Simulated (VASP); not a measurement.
# Pd: convergence, energy along a vibration (SMASS = -2)

Pd, Fm-3m (no. 225), atoms displaced along the mode, 2 atoms in the cell. R2SCAN, energy along a line of displacements; PAW potentials Pd (PBE set). VASP 6.6.1.

Wanted: harmonic frequency within 1 %.

Space group without the displacement: Fm-3m (no. 225); Mode: longitudinal mode at X.

POSCAR of the starting run:
```
Pd
1.0
    1.9465000000      1.9465000000      0.0000000000
   -1.9465000000      1.9465000000      0.0000000000
    0.0000000000      0.0000000000      3.8930000000
Pd
2
Direct
    0.0000000000      0.0000000000     -0.0102748523
    0.5000000000      0.5000000000      0.5102748523

    0.0000000000   0.0000000000   0.0100000000
    0.0000000000   0.0000000000  -0.0100000000
```

The series start from k mesh: 7 × 7 × 5; Cutoff (eV): 330; Step along the mode (Å): 0.02; Extrapolation between steps (IWAVPR): 11. Each series keeps the choices made before it, and each single choice may use up half of a tolerance.

## k mesh

| k mesh | Harmonic frequency (THz) |
|---|---|
| 3 × 3 × 2 | 6.822 |
| 4 × 4 × 3 | 7.476 |
| 6 × 6 × 4 | 6.808 |
| 7 × 7 × 5 | 6.659 |
| 9 × 9 × 6 | 6.64 |
| 11 × 11 × 8 | 6.695 |
| 14 × 14 × 10 (reference) | 6.664 |

Chosen: 7 × 7 × 5, the loosest value from which every tighter one stays within half of the tolerance.

## Cutoff (eV)

| Cutoff (eV) | Harmonic frequency (THz) |
|---|---|
| 180 | 5.387 |
| 220 | 6.401 |
| 250 | 6.622 |
| 290 | 6.645 |
| 330 | 6.659 |
| 380 (reference) | 6.681 |

Chosen: 330.

## Extrapolation between steps (IWAVPR)

| Extrapolation between steps (IWAVPR) | Harmonic frequency (THz) | Time (s) |
|---|---|---|
| 11 | 6.663 | 182 |
| 12 | 6.663 | 130 |
| 0 | 6.663 | 215 |

Chosen: 11; no other choice that stays within half of the tolerance saves 30 % of the time.

Also changed on the way: Step along the mode (Å): 0.04.

## All choices together

| Input | Harmonic frequency (THz) |
|---|---|
| defaults on a coarse mesh (naive) | 7.328 |
| chosen settings | 6.663 |
| reference settings throughout | 6.686 |

The tolerance is met.

## The input

INCAR:
```
SYSTEM = Pd
METAGGA = R2SCAN
LMIXTAU = .TRUE.
PREC = Accurate
ENCUT = 330
EDIFF = 1E-7
ALGO = Normal
LREAL = .FALSE.
LASPH = .TRUE.
ISMEAR = 1
SIGMA = 0.15
ISYM = 0
LWAVE = .FALSE.
LCHARG = .FALSE.
IBRION = 0
SMASS = -2
POTIM = 1
NSW = 9
NELMIN = 4
IWAVPR = 11
KPAR = 2
```

KPOINTS:
```
Automatic mesh
0
Gamma
  7 7 5
  0 0 0
```

POSCAR:
```
Pd
1.0
    1.9465000000      1.9465000000      0.0000000000
   -1.9465000000      1.9465000000      0.0000000000
    0.0000000000      0.0000000000      3.8930000000
Pd
2
Direct
    0.0000000000      0.0000000000     -0.0205497046
    0.5000000000      0.5000000000      0.5205497046

    0.0000000000   0.0000000000   0.0200000000
    0.0000000000   0.0000000000  -0.0200000000
```

Commands:
```
cat potpaw_PBE.64/Pd/POTCAR > POTCAR
mpirun -np 2 vasp_std > vasp.out
```

The chosen input took VASP 6.6.1 182 s on 2 cores (Intel Xeon Platinum 8259CL @ 2.50GHz (Skylake/Cascade Lake)), a shared host.

## An input that fails: POTIM multiplies the typed steps tenfold

It runs to its end, but against the unchanged starting input it is off by 1056 % in the harmonic frequency.

Changes against the starting input:
```
- POTIM = 1
+ POTIM = 10
```
